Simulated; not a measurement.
Computed with DFT PBE, scalar-relativistic, plane waves, PAW. All cells share a 420 eV cutoff and Γ-centred k meshes spaced about 0.3 Å⁻¹ or finer (0.25 for metals, 2π included). No spin polarisation in the final relaxations.

Temperature and zero-point effects are left out. All come from trial cells, and lower structures may exist.

Task: These unrelaxed guesses for Si2SnB3 are each relaxed within their symmetry. Order them by the energy at which they end, lowest first.
1.

```
CELL_PARAMETERS angstrom
3.32000 0.00000 0.00000
-1.66000 2.87520 0.00000
0.00000 0.00000 8.14000
ATOMIC_POSITIONS crystal
Si 0.33333 0.66667 0.33330
Si 0.66667 0.33333 0.66670
Sn 0.00000 0.00000 0.00000
B 0.00000 0.00000 0.25000
B 0.66667 0.33333 0.91670
B 0.33333 0.66667 0.58330
```

2.

```
CELL_PARAMETERS angstrom
4.01191 -3.43591 0.00000
4.01191 3.43591 0.00000
-1.81824 0.00000 3.50930
ATOMIC_POSITIONS crystal
Si 0.00000 0.50000 0.50000
Si 0.50000 0.00000 0.50000
Sn 0.50000 0.50000 0.00000
B 0.88728 0.88728 0.58644
B 0.11272 0.11272 0.41356
B 0.00000 0.00000 0.00000
```

3.

```
CELL_PARAMETERS angstrom
3.95430 0.00000 0.00000
-1.97715 3.42453 0.00000
0.00000 0.00000 6.41305
ATOMIC_POSITIONS crystal
Si 0.66667 0.33333 0.72572
Si 0.66667 0.33333 0.26332
Sn 0.33333 0.66667 0.53775
B 0.00000 0.00000 0.48336
B 0.00000 0.00000 0.04940
B 0.33333 0.66667 0.94045
```

4.

```
CELL_PARAMETERS angstrom
-1.66000 4.98500 2.35000
1.66000 -4.98500 2.35000
1.66000 4.98500 -2.35000
ATOMIC_POSITIONS crystal
Si 0.33330 0.00000 0.33330
Si 0.66670 0.00000 0.66670
Sn 0.00000 0.00000 0.00000
B 0.58330 0.75000 0.83330
B 0.91670 0.75000 0.16670
B 0.25000 0.75000 0.50000
```

Result: 2 (ends in Cmmm, 0 meV/atom), 4 (ends in Imm2, 18 meV/atom), 3 (ends in P3m1, 55 meV/atom), 1 (ends in P3m1, 76 meV/atom). Even the lowest end lies +0.45 eV/atom against the elements.

A magnetic state wasn't ruled out in cells without spin, among them Cmmm, Imm2, P3m1 at 13.6 Å³/atom, P3m1 at 14.7 Å³/atom. Cells relaxed within their symmetry can be saddle points; a later kick test found a lower structure for Si2SnB3 Cmmm. Some candidate types were left out of the draw beforehand, so a known form may be missing.

Run times: 8 of the runs behind this (inputs of 6 atoms; 1 unconverged or failed) lasted 35 s to 21 min of wall time each (median 95 s), on one thread of Intel Xeon at 2.5 GHz (Skylake/Cascade Lake). Launch command: `dft run input.yaml --threads 1 --pin off --max-ram 2560MiB --backend cpu --events-out ev --progress --plain --runs-dir out`. The hosts were shared, and the program was a development build.
